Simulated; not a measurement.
Formation energy of YCu

```
CELL_PARAMETERS angstrom
3.48180 0.00000 0.00000
0.00000 3.48180 0.00000
0.00000 0.00000 3.48180
ATOMIC_POSITIONS crystal
Y 0.00000 0.00000 0.00000
Cu 0.50000 0.50000 0.50000
```

The cell comes from a relaxation on PAW files under the same functional, begun from a database entry that needn't be the ground state.

Computed with an electronic-structure code; functional PBE, scalar-relativistic. Settings: a Γ-centred 12×12×12 k mesh, Fermi–Dirac smearing of 0.05 eV, no spin polarisation. Methods: LAPW: all electrons, basis error target 0.5 meV/atom; PAW: frozen-core files, cutoff 420 eV; crystal datasets: all electrons, by PAW datasets that the program makes for each cell.

The elements are taken as Cu fcc, Y hcp, each relaxed on PAW files under the same functional and computed by the same method as the compound; zero-point and thermal terms are left out.

**Question.** Give the formation energy by each method, with the residual pressure at this cell and the LAPW gap.

**Answer.** 

```tsv
method	ΔE(formation) (eV/atom)	P at this cell (GPa)	gap (eV)
LAPW	-0.254	-0.03	0.00
PAW	-0.254	-0.03	–
crystal datasets	-0.254	-0.03	–
```

**Question.** Give the LAPW value for one formula unit in kJ/mol.

**Answer.** -0.254 eV/atom × 2 atoms × 96.485 kJ/(mol·eV) = -49.0 kJ/mol, at zero temperature and without zero-point motion.

**Question.** How does the cell move when LAPW relaxes it further?

**Answer.** It takes no step: the LAPW pressure of -0.03 GPa and the forces already lie within the run's tolerances.

Cost: 4 timed runs behind this (inputs of 2 atoms) took 4.7 to 32 s of wall time each, on one thread of Arm Neoverse V2. Launch command: `dft run input.yaml --threads 1 --pin off --max-ram 2048MiB --backend cpu --events-out ev --progress --plain --runs-dir out`. The hosts were shared with other jobs. The program was a development build.
